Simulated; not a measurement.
Input

```yaml
crystal:
  lattice:
    - [-2.1622103941, 2.1681218917, 1.1966138743]
    - [2.1681218917, -2.1622103941, 1.1966138743]
    - [2.2383222909, 2.2383222909, -1.1857869555]
  atoms:
    - { symbol: Ni, position: [0.0003412636, 0.9996587364, 0.0], spin: 0.8 }
    - { symbol: Ni, position: [0.7496587364, 0.2503412636, 0.5], spin: -0.8 }
hamiltonian:
  xc: r2scan
  pseudopotentials:
    kind: paw
    paw:
      Ni: "pseudopotentials/Ni.paw"
basis:
  ecutwfc: 500
  fft_grid_basis: typed
kpoints:
  mp_grid: { grid: [24, 24, 16], shift: [0, 0, 0] }
magnetization:
  spin_polarized: true
scf:
  occupations: { method: fermi_dirac, width: 0.05 }
```

Output

```
Engine: dft, x86_64-unknown-linux-gnu
Pseudopotentials: kind: paw
Pseudopotential: Ni, paw, valence charge 18, recommended cutoff 500 eV (meta_gga) 
Functional definition: r2SCAN
  parameter k0 = 0.174
  parameter k1 = 0.065
  parameter a1 = 4.9479
  exchange = r2scan_x(k0 = k0, k1 = k1, a1 = a1)
  correlation = r2scan_c
Crystal: 2 atoms, lattice volume = 23.227 Å³
Basis set: ecut = 500 eV, 593 PW (Γ), exchange–correlation on 96×96×100 points (64 copies of the dense FFT grid, shifted against one another)
Bands: 23, of which v1, the nominal top of the filled ones, is band 18 counted from 1 (17 counted from 0)
Symmetry: 2 space group operations
Space group: C2 (ITA 5), of the structure as read, at distance tolerance 2.9e-5 Å
Magnetic group: BNS 15.88 (UNI 95), of the structure as read, at distance tolerance 2.9e-5 Å
k-points: 2414 of 9216 (time reversal used)
Non-local potential: Ni, projectors of the file, l = 0: 3, l = 1: 2, l = 2: 3, l = 3: 1
PAW form: soft (Blöchl's): semilocal exchange-correlation on the pseudo side does not see the compensation charge
PAW frozen core: Ni, regenerated for the run's functional (the file was generated under x = pbe(κ = 0.804, μ = 0.2195149727645171), c = pbe(β = 0.06672455060314922))
PAW one-centre angular grid: Ni, 590 points (default); XC on 160 Gauss nodes
Initial density: superposition of atomic densities (chi_scale 0.1, normalization cell)
Starting moments: Σ|m| = 1.6 μB on 2 of 2 sites
Starting magnetic order: antiferromagnet; an inversion exchanges its spin sublattices: spin-degenerate at every k-point
Initial wavefunctions: pseudopotential atomic-orbital guess
Functional: x = r2scan, c = r2scan; τ floored in thin density (d = 2e-4 eV/Å³)
iter 1 solved again at ethr=4.57e-4 eV; its pass at ethr=3.10e-3 eV (dr2=1.64e-1 eV) is discarded
SCF iter   1: F=—  HF=-11687.062545 eV  |F-HF|=—  |Δ(HF+E_count)|=         —  Δρ=2.17e-2 (↑2.17e-2 ↓2.17e-2)  dr2=8.56e-2  dr2_τ=9.05e-3  dr2_m=3.90e-2  M=-0.000 μB ∫|m|=1.355 μB  β_m=0.30  ethr=4.57e-4  ⟨swp⟩=4.4  Hψ=692292  notcnv=0
Mixer restart at iter 1: flushing history
eigensolver tolerance schedule: the retry pair's looser diagonalisation over-reported the residual by 0.92 of it (diagonalisation noise at 0.19 of the residual, at the tolerance the schedule requests for it); recorded, not acted on — ethr = c·dr2/N_el stays at c = 1.0e-1
SCF iter   2: F=—  HF=-11687.396550 eV  |F-HF|=—  |Δ(HF+E_count)|=         —  Δρ=5.06e-2 (↑5.06e-2 ↓5.06e-2)  dr2=5.99e-2  dr2_τ=3.40e-3  dr2_m=4.94e-1  M=0.000 μB ∫|m|=0.792 μB  β_m=0.30  ethr=2.38e-4  ⟨swp⟩=5.5  Hψ=305715  notcnv=0  defer=36
Mixer restart at iter 2: flushing history
SCF iter   3: F=—  HF=-11688.179847 eV  |F-HF|=—  |Δ(HF+E_count)|=   7.83e-1  Δρ=4.68e-2 (↑4.68e-2 ↓4.68e-2)  dr2=6.80e-2  dr2_τ=2.27e-3  dr2_m=4.26e-1  M=-0.000 μB ∫|m|=0.648 μB  β_m=0.30  ethr=1.66e-4  ⟨swp⟩=3.4  Hψ=224904  notcnv=0  defer=493  κ⁻¹=1.0e0(r=1)
SCF iter   4: F=—  HF=-11689.465444 eV  |F-HF|=—  |Δ(HF+E_count)|=    1.29e0  Δρ=1.92e-2 (↑1.92e-2 ↓1.92e-2)  dr2=7.38e-3  dr2_τ=9.75e-4  dr2_m=7.36e-2  M=-0.000 μB ∫|m|=0.204 μB  β_m=0.30  ethr=1.66e-4  ⟨swp⟩=3.4  Hψ=258679  notcnv=0  defer=494  κ⁻¹=2.6e-2(r=2)
SCF iter   5: F=—  HF=-11689.327682 eV  |F-HF|=—  |Δ(HF+E_count)|=   1.38e-1  Δρ=7.67e-3 (↑7.63e-3 ↓7.67e-3)  dr2=1.24e-2  dr2_τ=2.62e-4  dr2_m=3.93e-3  M=-0.000 μB ∫|m|=0.062 μB  β_m=0.30  ethr=2.05e-5  ⟨swp⟩=2.2  Hψ=221344  notcnv=0  defer=918  κ⁻¹=1.5e-2(r=3)
SCF iter   6: F=—  HF=-11689.459760 eV  |F-HF|=—  |Δ(HF+E_count)|=   1.32e-1  Δρ=9.66e-3 (↑9.66e-3 ↓9.50e-3)  dr2=1.04e-4  dr2_τ=1.23e-4  dr2_m=1.95e-2  M=-0.000 μB ∫|m|=0.108 μB  β_m=0.30  ethr=2.05e-5  ⟨swp⟩=3.0  Hψ=238449  notcnv=0  defer=921  κ⁻¹=2.2e-3(r=4)
SCF iter   7: F=—  HF=-11689.450383 eV  |F-HF|=—  |Δ(HF+E_count)|=   9.38e-3  Δρ=3.82e-3 (↑3.76e-3 ↓3.82e-3)  dr2=4.28e-3  dr2_τ=1.92e-5  dr2_m=1.57e-3  M=-0.000 μB ∫|m|=0.039 μB  β_m=0.30  ethr=2.89e-7  ⟨swp⟩=3.1  Hψ=305813  notcnv=0  defer=956  κ⁻¹=5.5e-4(r=5)
SCF iter   8: F=—  HF=-11689.460413 eV  |F-HF|=—  |Δ(HF+E_count)|=   1.00e-2  Δρ=5.20e-3 (↑5.20e-3 ↓4.36e-3)  dr2=3.26e-4  dr2_τ=2.91e-5  dr2_m=4.81e-3  M=-0.000 μB ∫|m|=0.054 μB  β_m=0.30  ethr=2.89e-7  ⟨swp⟩=3.1  Hψ=259274  notcnv=0  defer=949  κ⁻¹=5.3e-4(r=6)
SCF iter   9: F=—  HF=-11689.460816 eV  |F-HF|=—  |Δ(HF+E_count)|=   4.03e-4  Δρ=3.67e-3 (↑3.26e-3 ↓3.67e-3)  dr2=4.21e-5  dr2_τ=1.48e-5  dr2_m=2.55e-3  M=-0.001 μB ∫|m|=0.038 μB  β_m=0.30  ethr=2.89e-7  ⟨swp⟩=2.0  Hψ=182795  notcnv=0  defer=962  κ⁻¹=1.3e-4(r=7)
```

The calculation hadn't finished when its time ran out.

The run behind this (2 atoms in its input) was stopped at its time limit after 15 min of wall time on one thread of Intel Xeon Platinum 8259CL (Skylake/Cascade Lake). The command was `dft run input.yaml --threads 1 --pin off --max-ram 3584MiB --backend cpu --events-out ev --progress --plain --runs-dir out`. The host was shared with other jobs. The program was a development build.
